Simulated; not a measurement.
**Calculated quadrupolar parameters for LiNbO₂ under strain**

The cell is a refined structure from the COD, relaxed with PBE at fixed cell and then changed (z stretched by 1 %, ions relaxed).

```yaml
crystal:
  lattice:
    - [2.92100, 0.00000, 0.00000]
    - [-1.46050, 2.52966, 0.00000]
    - [0.00000, 0.00000, 10.56359]
  atoms:
    - { symbol: Li, position: [0.00000, 0.00000, 0.00000] }
    - { symbol: Li, position: [0.00000, 0.00000, 0.50000] }
    - { symbol: Nb, position: [0.33333, 0.66667, 0.75000] }
    - { symbol: Nb, position: [0.66667, 0.33333, 0.25000] }
    - { symbol: O, position: [0.33333, 0.66667, 0.12409] }
    - { symbol: O, position: [0.66667, 0.33333, 0.62409] }
    - { symbol: O, position: [0.33333, 0.66667, 0.37591] }
    - { symbol: O, position: [0.66667, 0.33333, 0.87591] }
```

Atom numbers follow the list; atoms alike are taken as one site, whose name carries the number of the first.

Computed with an electronic-structure code: DFT, PBE, plane waves and PAW, scalar-relativistic, collinear spin, 420 eV cutoff, Γ-centred 12×12×3 k-points, Fermi–Dirac smearing 0.02 eV. Start moments as typed (μB): 2 on each Nb, none on the rest.

Conventions: |V_zz| ≥ |V_yy| ≥ |V_xx|, η = (V_xx − V_yy)/V_zz, C_Q = eQV_zz/h. ν_Q = 3|C_Q|/[2I(2I − 1)].

⁷Li: I = 3/2, Q = -40.10 mb; Nb-93: I = 9/2, Q = -320.0 mb; ¹⁷O: I = 5/2, Q = -25.58 mb. Quadrupole moments are those of Pyykkö's year-2017 table.

| site | atoms (order as listed) | first shell | C_Q (MHz) | η | ν_Q (MHz) |
| --- | --- | --- | --- | --- | --- |
| Li | 1, 2 | 6 O at 2.14 Å | -0.008 | 0.00 | 0.004 |
| Nb | 3, 4 | 6 O at 2.15 Å | -32.5 | 0.00 | 1.35 |
| O | 5, 6, 7, 8 | 3 Li at 2.14 Å, 3 Nb at 2.15 Å | 1.02 | 0.00 | 0.153 |

An axis of threefold or higher order runs through Li, Nb and O, so V_zz lies along it and η is zero.

Without spin–orbit coupling (the program notes it for Nb) the gradients can shift by some per cent, and by up to a factor of two, as the program warns. The start moments die out, and the run ends without spin.

The relaxation (3 steps) took 23 s of wall time (23 s of CPU time) and 0.6 GiB at its peak, on 1 thread of Intel Xeon Platinum 8488C (Sapphire Rapids) (x86_64; 16 cores open to the job, memory cap 3.0 GiB, no GPU), a shared host with a load of 0.3 a core.
